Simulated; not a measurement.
BN: one input, then a changed one

The cell was built from the zincblende type and relaxed in the same program; it needn't be a known or the stable phase. The listed cell was then made from it by scaling, straining or moving an atom.

First run: DFT, PBE, all-electron LAPW, scalar-relativistic.

Command: `dft run input.yaml --threads 1 --pin off --max-ram 2048MiB --backend cpu --events-out ev --progress --plain --runs-dir out` The run took about 47 s on 1 thread of a shared machine.

```yaml
crystal:
  lattice:
    - [-0.0181235317, 1.8032914061, 1.8032914061]
    - [1.8032914061, -0.0181235317, 1.8032914061]
    - [1.8032914061, 1.8032914061, -0.0181235317]
  atoms:
    - { symbol: B, position: [0.0, 0.0, 0.0] }
    - { symbol: "N", position: [0.25, 0.25, 0.25] }
kpoints:
  mp_grid: { grid: [16, 16, 16] }
scf:
  occupations: { method: fermi_dirac, width: 0.03 }
hamiltonian:
  xc: pbe
  pseudopotentials: { kind: all_electron, lapw: { basis_error: 0.00025 } }
output:
  forces: true
  stress: true
  eigenvalues: true
```

Result: converged; pressure 0.12 GPa; largest force 0.035 eV/Å; gap on the k mesh 4.42 eV; 7 SCF iterations.

The input is then changed:

```diff
@@ -8,5 +8,5 @@
     - { symbol: "N", position: [0.25, 0.25, 0.25] }
 kpoints:
-  mp_grid: { grid: [16, 16, 16] }
+  mp_grid: { grid: [5, 5, 5], shift: [0.5, 0.5, 0.5] }
 scf:
   occupations: { method: fermi_dirac, width: 0.03 }
@@ -18,3 +18,4 @@
   stress: true
   eigenvalues: true
+accuracy: medium
```

**Question.** What does the second run give?

**Answer.** It converged; energy at zero smearing -0.3 meV/atom from the first run; pressure 0.11 GPa; largest force 0.056 eV/Å; gap on the k mesh 5.47 eV (the mesh can miss the band edges); 7 SCF iterations.
